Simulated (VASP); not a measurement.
Write the native input for VASP 6.6.1 that does the following.

```
Task                   : relaxation of cell and atoms
Functional             : PBE
Potentials or basis    : VASP PAW PBE potentials, release 64 (Ba_sv, Zr_sv, O)
Cutoff                 : 520 eV
k mesh                 : 3 × 3 × 3
Occupations            : gaussian, width 0.15 eV
Spin                   : no spin polarisation
Further INCAR settings : PREC = Normal; ALGO = Fast; EDIFF = 0.0001; IBRION = 2; EDIFFG = -0.08; NSW = 24; ISIF = 3
```

The structure of Ba2ZrO4 lies in POSCAR:

```
Ba2ZrO4
1.0
    6.0515848300      0.0000000000      0.0000000000
   -3.0257924200      5.2408262000      0.0000000000
    0.0000000000      0.0000000000      4.4697907300
Ba Zr O
2 1 4
Direct
    0.3333333300      0.6666666700      0.0000000000
    0.6666666700      0.3333333300      0.0000000000
    0.0000000000      0.0000000000      0.5000000000
    0.5000000000      0.0000000000      0.0000000000
    0.0000000000      0.5000000000      0.0000000000
    0.5000000000      0.5000000000      0.0000000000
    0.0000000000      0.0000000000      0.0000000000
```

The cell was built by a generator and needn't be a form met in nature.

The input as run:

INCAR

```
SYSTEM = Ba2ZrO4
ALGO = Fast
EDIFF = 1E-4
EDIFFG = -0.08
ENCUT = 520
GGA = PE
IBRION = 2
ISIF = 3
ISMEAR = 0
LASPH = .True.
LCHARG = .False.
LREAL = .False.
LWAVE = .False.
NELM = 60
NSW = 24
PREC = Normal
SIGMA = 0.15
```

KPOINTS

```
k-points
0
Gamma
  3 3 3
  0 0 0
```

Potentials or basis: VASP PAW PBE potentials, release 64 (Ba_sv, Zr_sv, O).

Run with:

```bash
$ cat potpaw_PBE.64/Ba_sv/POTCAR potpaw_PBE.64/Zr_sv/POTCAR potpaw_PBE.64/O/POTCAR > POTCAR
$ mpirun -np 1 vasp_std > vasp.out
```

It gave:

- Relaxed volume: 29.70 Å³/atom
- Relaxed cell: a = 7.805 Å, b = 7.805 Å, c = 3.941 Å, α = 90.00°, β = 90.00°, γ = 120.00°
- Space group after relaxing (to 0.05 Å): P6/mmm (No. 191)
- Energy gained by relaxing: 3376.0 meV/atom
- Ionic steps: 10
- Pressure after relaxing: -0.1 GPa
- Band gap on the k mesh: none (metal or under the smearing width)

Caveat: the k mesh is coarse (spacing up to 0.47 Å⁻¹), so the values aren't converged; the volume moved by over 15 % at a fixed basis, so the end points are rough.

It took 7.4 min on 1 thread of Intel(R) Xeon(R) Platinum 8259CL CPU @ 2.50GHz (Skylake/Cascade Lake), on a shared host, peak memory 0.22 GiB.
